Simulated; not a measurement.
Level of theory: DFT PBE, scalar-relativistic, plane waves, PAW. Settings: cutoff 420 eV, Γ-centred meshes spaced at most about 0.3 Å⁻¹ (2π included), Gaussian smearing. No spin polarisation.

Each guess is relaxed in cell and atoms at zero pressure, on a coarse mesh first where it starts far from rest and then on a converged one. The steps can't lower the symmetry of the start, but it can rise. Energies are static (0 K, no zero-point motion).

Two unrelaxed guesses for Y5AlN6:

A.

Space group P4/mmm (No. 123). a = 3.589 Å, b = 3.589 Å, c = 15.225 Å, α = 90.00°, β = 90.00°, γ = 90.00°
```csv
atom,site,symmetry,x,y,z
Y,2g,4mm,0.0000,0.0000,0.8333
Y,1c,4/mmm,0.5000,0.5000,0.0000
Y,2h,4mm,0.5000,0.5000,0.3333
Al,1b,4/mmm,0.0000,0.0000,0.5000
N,1a,4/mmm,0.0000,0.0000,0.0000
N,2h,4mm,0.5000,0.5000,0.1667
N,2g,4mm,0.0000,0.0000,0.3333
N,1d,4/mmm,0.5000,0.5000,0.5000
```

B.

Space group Cmmm (No. 65). a = 5.075 Å, b = 15.225 Å, c = 5.075 Å, α = 90.00°, β = 90.00°, γ = 90.00°
| atom | site | symmetry | x | y | z |
| --- | --- | --- | --- | --- | --- |
| Y | 4i | m2m | 0.5000 | 0.8333 | 0.0000 |
| Y | 4j | m2m | 0.5000 | 0.6667 | 0.5000 |
| Y | 2c | mmm | 0.5000 | 0.0000 | 0.5000 |
| Al | 2a | mmm | 0.0000 | 0.0000 | 0.0000 |
| N | 4j | m2m | 0.5000 | 0.8333 | 0.5000 |
| N | 2b | mmm | 0.5000 | 0.0000 | 0.0000 |
| N | 2d | mmm | 0.0000 | 0.0000 | 0.5000 |
| N | 4i | m2m | 0.0000 | 0.8333 | 0.0000 |

Question: Do they relax into the same structure? If not, which is lower?

Answer: No. A ends lower, by 18 meV/atom. A: P4/mmm at 16.3 Å³/atom → P4/mmm at 14.0 Å³/atom; B: Cmmm at 16.3 Å³/atom → Cmmm at 14.0 Å³/atom. Counting N atoms around Al and Y (those within 1.25 times the shortest such distance or 1.15 times the sum of covalent radii; a plus sign parts nearer from farther groups; a slash parts the counts of unlike sites), the end of A has Y 1+5/6, Al 2+4 and the end of B has Y 5+1/6, Al 2+4. End of A. Conventional cell: a = 3.432 Å, c = 14.254 Å. Y on a site of symmetry 4mm is surrounded by 6 N at 2.43–2.57 Å; Al has 2 N at 2.09 Å, 4 N at 2.43 Å and 8 Y at 3.26 Å; around N on a site of symmetry 4/mmm lie 6 Y at 2.43–2.46 Å; 5 more sites not described. End of B. Conventional cell: a = 4.850 Å, b = 14.288 Å, c = 4.847 Å. Y on a site of symmetry m2m is surrounded by 5 N at 2.30–2.43 Å, 1 N at 2.70 Å, 10 Y at 3.34–3.51 Å and 2 Al at 3.34 Å; Al has 2 N at 2.14 Å, 4 N at 2.42 Å and 12 Y at 3.34–3.43 Å; N on a site of symmetry m2m is surrounded by 6 Y at 2.39–2.44 Å; 5 more sites not described.

Ends held by symmetry can be saddle points.
